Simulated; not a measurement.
The system is VS2.

```
V S
1.0
     3.46416    0.00000    0.00000
    -1.73208    3.00005    0.00000
     0.00000    0.00000    5.58840
V S
1 2
Direct
  0.00000 0.00000 0.00000
  0.33333 0.66667 0.25200
  0.66667 0.33333 0.74800
```

The cell was built by a generator and isn't the measured one.

| Item | Value |
| --- | --- |
| Program | unnamed code |
| Task | relaxation of cell and atoms |
| Functional | PBEsol |
| Dispersion | D4 |
| Potentials or basis | built-in PAW |
| Cutoff | 420 eV (not typed: the program's choice for these potentials) |
| k mesh | 7 × 7 × 4 |
| Occupations | fermi-dirac, width 0.05 eV |
| Spin | collinear spin, ferromagnetic start |
| Starting moments | [2.0, 0.0, 0.0] μB |

At the start: volume 19.36 Å³/atom.

Task: How do energy, volume and symmetry change on relaxing?

Result: It ends after 6 steps and the volume is 15.40 Å³/atom (-20.5 %); space group P-3m1 (No. 164, to 0.05 Å); moment 0.00 μB per cell.

Step by step:
```
step  energy change (eV)  largest force (eV/Å)  volume (Å³)
   1              0.0000                0.8845        58.08
   2             -0.4533                0.0886        51.83
   3             -0.6473                0.3121        46.70
   4             -0.6547                0.0858        45.95
   5             -0.6558                0.0004        46.19
   6             -0.6545                0.0010        46.19
```

Final structure:
```
V S
1.0
     3.10699    0.00000    0.00000
    -1.55349    2.69073    0.00000
     0.00000    0.00000    5.52540
V S
1 2
Direct
  0.00000 0.00000 0.00000
  0.33333 0.66667 0.26514
  0.66667 0.33333 0.73486
```

Caveat: the volume moved by over 15 %; the plane-wave basis is chosen anew once the cell has moved, so the energies of steps on either side of that aren't comparable; pairwise dispersion overbinds metals, which lowers pressure and volume; the PAW data sets come from PBE, with cores solved anew for the run's functional, which leaves a small shift of forces and pressure; the starting moments weren't kept.

The PBEsol+D4 cell relaxation behind this (3 atoms in its input) took 17 s of wall time on 2 threads of Arm Neoverse V2, with a peak memory of 0.37 GiB. The command was `dft run input.yaml --threads 2 --pin off --max-ram 5632MiB --backend cpu --events-out ev --progress --plain --runs-dir out`. The host was shared, so the time is rough. The program was a development build.
